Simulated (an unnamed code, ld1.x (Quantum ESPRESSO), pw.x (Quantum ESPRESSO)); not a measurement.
**From atom to crystal: TM potential for V (Z = 23)**

ld1.x (Quantum ESPRESSO) 7.5 input, shortened:

```
&input
   title='V', zed=23., rel=1, dft='PBESOL', iswitch=3,
   config='[Ar] 3d3 4s2 4p0'
 /
 &inputp
   pseudotype=2, tm=.true., lloc=0,
   nlcc=.true., new_core_ps=.true., rcore=1.30
 /
3
4P  2  1   0.00   0.00  3.50  3.50  0.0
3D  3  2   3.00   0.00  1.60  1.60  0.0
4S  1  0   2.00   0.00  2.10  2.10  0.0
 &test
   configts(1)='3d3 4s2 4p0'
 /
```

Atomic tests: cutoffs needed: 80 Ry and 100 Ry (the cutoffs (Ry, on a coarse ladder) from which the occupation-weighted sum of valence levels, in a spherical-Bessel basis at the reference potential, stays within 10 and 1 mRy of its value at 400 Ry); ghost test: no extra level below or beside the all-electron valence levels (p, d, s, f tested) (spherical-Bessel basis up to 400 Ry, 20 bohr box); largest excitation error: -582 meV (all-electron minus pseudo) for 3d2 4s0 4p0, out of 7 test configurations.

Crystal test: bcc V in pw.x 7.5, no spin, 16³ k-points, Fermi–Dirac smearing 0.01 Ry, cutoffs 120/480 Ry. The lattice is a test structure that the element need not adopt, and mesh and smearing are coarse.

pw.x input:

```
&control
  calculation='scf', prefix='x', pseudo_dir='./', outdir='./tmp', tstress=.true., disk_io='none'
/
&system
  ibrav=0, nat=1, ntyp=1, ecutwfc=120, ecutrho=480, nbnd=9,
  occupations='smearing', smearing='fd', degauss=0.01
/
&electrons
  conv_thr=1e-09, mixing_beta=0.4, electron_maxstep=70
/
ATOMIC_SPECIES
V 1.0 V.UPF
CELL_PARAMETERS angstrom
  -1.47827959 1.47827959 1.47827959
  1.47827959 -1.47827959 1.47827959
  1.47827959 1.47827959 -1.47827959
ATOMIC_POSITIONS crystal
V 0.0000 0.0000 0.0000
K_POINTS automatic
16 16 16 0 0 0
```

```bash
pw.x < V.scf.in > V.scf.out
```

Task: How does the run end?

Result: It converges; the pressure is 16.41 GPa against 1.03 GPa from all-electron LAPW. The largest radius (3.50 bohr) exceeds half the bond length (2.42 bohr), so the spheres overlap, which is one possible source of error among others. This is a poor potential for the solid. The log shows:

```
     number of electrons       =         5.00
     number of Kohn-Sham states=            9
     kinetic-energy cutoff     =     120.0000  Ry
     charge density cutoff     =     480.0000  Ry
     scf convergence threshold =      1.0E-09
     Exchange-correlation= PBESOL
     number of k points=   145  Fermi-Dirac smearing, width (Ry)=  0.0100
     iteration #  1     ecut=   120.00 Ry     beta= 0.40
     total energy              =     -29.38029716 Ry
     estimated scf accuracy    <       0.03611634 Ry
     iteration #  2     ecut=   120.00 Ry     beta= 0.40
     total energy              =     -29.38619642 Ry
     estimated scf accuracy    <       0.00074537 Ry
     iteration #  3     ecut=   120.00 Ry     beta= 0.40
     total energy              =     -29.38625414 Ry
     estimated scf accuracy    <       0.00018628 Ry
     iteration #  4     ecut=   120.00 Ry     beta= 0.40
     total energy              =     -29.38625695 Ry
     estimated scf accuracy    <       0.00000037 Ry
     iteration #  5     ecut=   120.00 Ry     beta= 0.40
     total energy              =     -29.38625719 Ry
     estimated scf accuracy    <       0.00000002 Ry
     iteration #  6     ecut=   120.00 Ry     beta= 0.40
     total energy              =     -29.38625720 Ry
     estimated scf accuracy    <       0.00000001 Ry
     iteration #  7     ecut=   120.00 Ry     beta= 0.40
     the Fermi energy is    11.4503 ev
!    total energy              =     -29.38625720 Ry
     estimated scf accuracy    <          1.9E-11 Ry
     smearing contrib. (-TS)   =      -0.00708438 Ry
     The total energy is F=E-TS. E is the sum of the following terms:
     one-electron contribution =       8.65763555 Ry
     hartree contribution      =       0.80112223 Ry
     xc contribution           =     -22.55380360 Ry
     ewald contribution        =     -16.28412700 Ry
     convergence has been achieved in   7 iterations
          total   stress  (Ry/bohr**3)                   (kbar)     P=      164.09
     Message from routine punch:
     Nothing written, as per user request (disk_io='none')
```

One of the runs behind this needed 1.3 s of wall time on one thread of Arm Neoverse V1. The machine was shared with other jobs, which can slow a run.
